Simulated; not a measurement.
# A defect in a wire: armchair graphene nanoribbon (N = 7, H edges), B and B in place of neighbours C and C, part 2 of 4

Wanted: the relaxed defect and the transmission past it, beside the channels of the perfect wire.

DFT PBE, plane waves, PAW; relaxation of a wire's period (the session's first sound run).

So far. Step 2 (Relaxation of atoms and period): The cell's length comes to 4.300 Å with spin left out.

### 3. The perfect wire

This step: DFT PBE, plane waves, PAW; channels and complex bands of a perfect wire.

At the relaxed period the Bloch states of the perfect wire are found at each energy: those that move forward count the open channels, and those that decay describe how a disturbance dies away inside the wire itself. An energy step of 0.035 eV is under the 0.039 eV that the program asks for its thermal average at 300 K.

File input.yaml:

```yaml
crystal:
  lattice:
    - [16.232, 0.0, 0.0]
    - [0.0, 7.0, 0.0]
    - [0.0, 0.0, 4.2998212828]
  atoms:
    - { symbol: C, position: [0.273844133, 0.5, 0.007367062] }
    - { symbol: C, position: [0.423835595, 0.5, 0.99974327] }
    - { symbol: C, position: [0.576164405, 0.5, 0.99974327] }
    - { symbol: C, position: [0.726155867, 0.5, 0.007367062] }
    - { symbol: C, position: [0.273844133, 0.5, 0.325966271] }
    - { symbol: C, position: [0.423835595, 0.5, 0.333590063] }
    - { symbol: C, position: [0.576164405, 0.5, 0.333590063] }
    - { symbol: C, position: [0.726155867, 0.5, 0.325966271] }
    - { symbol: H, position: [0.214810782, 0.5, 0.445613762] }
    - { symbol: H, position: [0.785189218, 0.5, 0.445613762] }
    - { symbol: C, position: [0.348109846, 0.5, 0.499145134] }
    - { symbol: C, position: [0.5, 0.5, 0.501346896] }
    - { symbol: C, position: [0.651890154, 0.5, 0.499145134] }
    - { symbol: C, position: [0.348109846, 0.5, 0.834188199] }
    - { symbol: C, position: [0.5, 0.5, 0.831986438] }
    - { symbol: C, position: [0.651890154, 0.5, 0.834188199] }
    - { symbol: H, position: [0.214810782, 0.5, 0.887719571] }
    - { symbol: H, position: [0.785189218, 0.5, 0.887719571] }
kpoints:
  mp_grid: { grid: [1, 1, 19] }
scf:
  occupations: { method: fermi_dirac, width: 0.05 }
hamiltonian:
  xc: pbe
output:
  transmission:
    e_range: [-1.26, 1.26]
    de: 0.035
    kmesh: [1, 1]
    reduced_basis: true
    leads: [[0, 0]]
basis:
  ecutwfc: "350 eV"
```

The run is started by

```bash
$ dft run input.yaml --threads 4 --pin off --max-ram 16384MiB --backend cpu --events-out ev --progress --plain --runs-dir out
```

Numbers of over 12 decimals in the logs are rounded to 6 here.

The log of the run:

```text
Warning: basis.ecutwfc = 350 eV is below the records' recommended 420 eV, and the density's cutoff is lower with it unless basis.ecutrho_ratio is high enough to keep the records' density cutoff: compare with a run at a higher cutoff
[...]
Crystal: 18 atoms, lattice volume = 488.563 Å³
Basis set: ecut = 350 eV, 7297 PW (Γ)
Bands: 48, of which v1, the nominal top of the filled ones, is band 30 counted from 1 (29 counted from 0)
Symmetry: 8 space group operations
[...]
k-points: 10 of 19
[...]
SCF iter   1: F=—  HF=-3576.031824 eV  |F-HF|=—  |Δ(HF+E_count)|=         —  Δρ=2.88e-3  dr2=1.09e-1  ethr=1.77e-3  ⟨swp⟩=9.2  Hψ=2792  notcnv=0  defer=84
[...]
SCF iter   7: F=-3576.014916 eV  HF=-3576.014916 eV  |F-HF|=5.52e-8  |Δ(HF+E_count)|=   8.37e-7  Δρ=4.18e-6  dr2=5.65e-8  ethr=1.67e-10  ⟨swp⟩=20.1  Hψ=3468  notcnv=0
SCF 1 converged in 7 iterations: F = -3576.014916 eV  dr2 = 5.65e-8
[...]
transmission: 8 of 8 steps passed
Second SCF, for the conductance: iteration 1, dr2 1.134e-7 eV
Second SCF, for the conductance: iteration 2, dr2 3.185e-8 eV
Second SCF, for the conductance: iteration 3, dr2 7.447e-9 eV
transmission: 8 of 8 steps passed
SCF converged after 7 iterations
Free energy (F): -3576.014916 eV
[...]
Internal energy: -3576.014916 eV  (E = F + TS)
E sigma→0 (E₀):  -3576.014916 eV
Entropy (-TS):   -0.000000 eV (-0.000 meV/atom)
Fermi energy:    -0.948590 eV
[...]
--- Band table (eV; the first three rows and the last of 10) ---
  k-point 0: bands = [... 26 lower, -3.7470, -2.9388, -1.9093, -1.7297, -0.1568, -0.0737, 0.6190, 1.7102, ... 14 higher]
  k-point 1: bands = [... 26 lower, -3.7390, -3.0465, -2.0576, -1.7967, -0.1036, 0.0798, 0.7483, 1.7317, ... 14 higher]
  k-point 2: bands = [... 26 lower, -3.7161, -3.3335, -2.4071, -1.9750, 0.0358, 0.4450, 1.0949, 1.7963, ... 14 higher]
  k-point 9: bands = [... 26 lower, -5.3418, -4.4317, -4.0308, -3.3817, 0.8996, 1.8327, 2.2313, 3.4252, ... 14 higher]
--- Transmission ---
  basis      : 825 plane waves across, 8 finite elements along
  points     : 1, standing for a mesh of 1 x 1
  filling    : by a second SCF (3 iterations) under fermi_dirac of width 0.025852 eV on a mesh of 1 x 1 x 31, whose Fermi level is -0.945019 eV
  energies   : 73 from -1.260000 to 1.260000 eV about the Fermi level, 0.035000 eV apart; the leads are filled to 0.000000 eV, and channels, transmission and decay are at 0.000000 eV
  crystal 0  : C14H4, at the sites [0, 0], period 4.2998 Å: whole cells are its period
    offset         : up to 0.0000 Å between an atom of the period and one for which it stands
    filled         : 7.5 meV over the level at which it is neutral
    channels       : 0.000000e0 a spin
    conductance    : 9.2080e0 S/m² at 300 K; may be off by some 0.0 % by where its bands' edges are placed, 2.8 % from the distance to neutral
    slowest decay  : 0.1278 /Å at (0.0000, 0.0000)
```

Elapsed: 17 min, on 4 threads of Arm Neoverse V2, shared host; peak memory 6 GiB.

Numbers from this step:

- channels at the energy nearest the Fermi level, one spin: 0
- conductance of the lead as this run defines it: 1.35e-13 G₀
- slowest decay in the lead at the energy nearest the Fermi level: 0.1278 Å⁻¹
- band gap: 1.573 eV

The open channels of the lead, one spin by energy, zero at the Fermi level:

energy (eV), open channels of the lead, one spin and a bar:
```
    -1.26       2.00 ##############################
    -1.19       2.00 ##############################
    -1.12       2.00 ##############################
    -1.05       2.00 ##############################
    -0.98       2.00 ##############################
    -0.91       1.00 ###############
    -0.84       1.00 ###############
    -0.77       0.00 
    -0.70       0.00 
    -0.63       0.00 
    -0.59       0.00 
    -0.53       0.00 
    -0.46       0.00 
    -0.39       0.00 
    -0.32       0.00 
    -0.24       0.00 
    -0.17       0.00 
    -0.10       0.00 
    -0.04       0.00 
     0.00       0.00 
     0.04       0.00 
     0.10       0.00 
     0.17       0.00 
     0.24       0.00 
     0.32       0.00 
     0.39       0.00 
     0.46       0.00 
     0.53       0.00 
     0.59       0.00 
     0.63       0.00 
     0.70       0.00 
     0.77       0.00 
     0.84       1.00 ###############
     0.91       2.00 ##############################
     0.98       2.00 ##############################
     1.05       2.00 ##############################
     1.12       2.00 ##############################
     1.19       2.00 ##############################
     1.26       2.00 ##############################
```

The slowest values at each energy, most degenerate partners merged, listed up to 1.5 1/Å. The Im kz of the slowest decaying states by energy, zero at the Fermi level:

```
energy (eV)  decay 1 (Å⁻¹)  decay 2 (Å⁻¹)  decay 3 (Å⁻¹)  decay 4 (Å⁻¹)
     -1.190          0.177          0.462          0.473          0.498
     -1.085          0.184          0.467          0.479          0.502
     -1.015          0.188          0.470          0.484          0.503
     -0.910         0.0473          0.193          0.475          0.489
     -0.805         0.0746          0.197          0.479          0.494
     -0.700         0.0862         0.0919          0.200          0.483
     -0.595          0.104          0.123          0.203          0.487
     -0.490          0.113          0.147          0.204          0.490
     -0.385          0.120          0.165          0.205          0.493
     -0.315          0.123          0.174          0.205          0.495
     -0.210          0.126          0.185          0.204          0.491
     -0.105          0.128          0.192          0.203          0.485
      0.000          0.128          0.198          0.479          0.503
      0.105          0.126          0.197          0.471          0.505
      0.210          0.122          0.193          0.463          0.507
      0.315          0.117          0.183          0.192          0.454
      0.385          0.112          0.174          0.190          0.447
      0.490          0.103          0.156          0.185          0.436
      0.595         0.0901          0.131          0.179          0.424
      0.700         0.0725         0.0894          0.172          0.411
      0.805         0.0445          0.164          0.396          0.513
      0.910          0.155          0.380          0.514          0.532
      1.015          0.144          0.362          0.514          0.532
      1.085          0.136          0.349          0.514          0.532
      1.190          0.121          0.328          0.514          0.531
```

By hand: a barrier of this wire, of length L, would pass T ∝ exp(−2κL) at this energy; with κ = 0.128 Å⁻¹ one decade takes ln 10 / (2κ) = 9.01 Å.

At the computed energy nearest the Fermi level there are 0 channels a spin, and the thermal average gives 1.4e-13 G₀; the gap is 1.57 eV.

(Part 2 of 4 ends here.)

[Logs are printed without paths, hosts, clocks, repeated set-up lines and the standing remarks that a program may print on its own settings, such as how far it seeks lower states.]

[Hosts, paths, dates, database ids (printed as entryN), source tags and the programs' standing remarks are cut or masked in the printed files.]
